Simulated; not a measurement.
Computed with an electronic-structure code, DFT PBE, scalar-relativistic, plane waves, PAW. All cells share a 420 eV cutoff and Γ-centred k meshes spaced about 0.3 Å⁻¹ or finer (0.25 for metals, 2π included). No spin polarisation in the final relaxations.

All energies are static (0 K, no zero-point motion). All come from trial cells, and lower structures may exist.

Question: These unrelaxed guesses for Al3Si2N3 are each relaxed within their symmetry. Order them by the energy at which they end, lowest first.
A.

```xyz
8
Lattice="3.3000 0.0000 0.0000 -1.6500 2.8579 0.0000 0.0000 0.0000 10.9400" Properties=species:S:1:pos:R:3 pbc="T T T"
Al    0.0000    1.9053    5.4700
Al    0.0000    1.9053    0.0000
Al    1.6500    0.9526    8.2050
Si    0.0000    1.9053    2.0513
Si    1.6500    0.9526    2.7350
N     1.6500    0.9526    4.7862
N     1.6500    0.9526   10.2562
N     0.0000    1.9053    7.5212
```

B.

```xyz
8
Lattice="3.3200 0.0000 0.0000 0.0000 6.6300 0.0000 0.0000 0.0000 4.6900" Properties=species:S:1:pos:R:3 pbc="T T T"
Al    1.6600    4.9725    2.3450
Al    1.6600    1.6575    2.3450
Al    0.0000    3.3150    0.0000
Si    1.6600    0.0000    3.5175
Si    0.0000    0.0000    0.0000
N     1.6600    3.3150    3.5175
N     0.0000    4.9725    1.1725
N     0.0000    1.6575    1.1725
```

C.

```xyz
8
Lattice="3.3200 0.0000 0.0000 0.0000 3.3200 0.0000 0.0000 0.0000 9.3800" Properties=species:S:1:pos:R:3 pbc="T T T"
Al    1.6600    1.6600    2.3450
Al    0.0000    0.0000    4.6900
Al    1.6600    1.6600    7.0350
Si    0.0000    0.0000    0.0000
Si    1.6600    0.0000    1.1725
N     0.0000    1.6600    3.5175
N     1.6600    0.0000    5.8625
N     0.0000    1.6600    8.2075
```

Answer: A (ends in P3m1, 0 meV/atom), C (ends in Pmm2, 59 meV/atom), B (ends in Pmm2, 114 meV/atom).

Cells relaxed within their symmetry can be saddle points. Some types were kept out of the candidates beforehand, so the set may lack a known form.

Time and hardware: 6 of the runs behind this (PBE cell relaxation; inputs of 8 atoms) took 13 s to 1.9 min of wall time each (median 30 s), on one thread of AMD EPYC 9R45 (Zen 5). Launch command: `dft run input.yaml --threads 1 --pin off --max-ram 2560MiB --backend cpu --events-out ev --progress --plain --runs-dir out`. The hosts were shared, and the program was a development build.
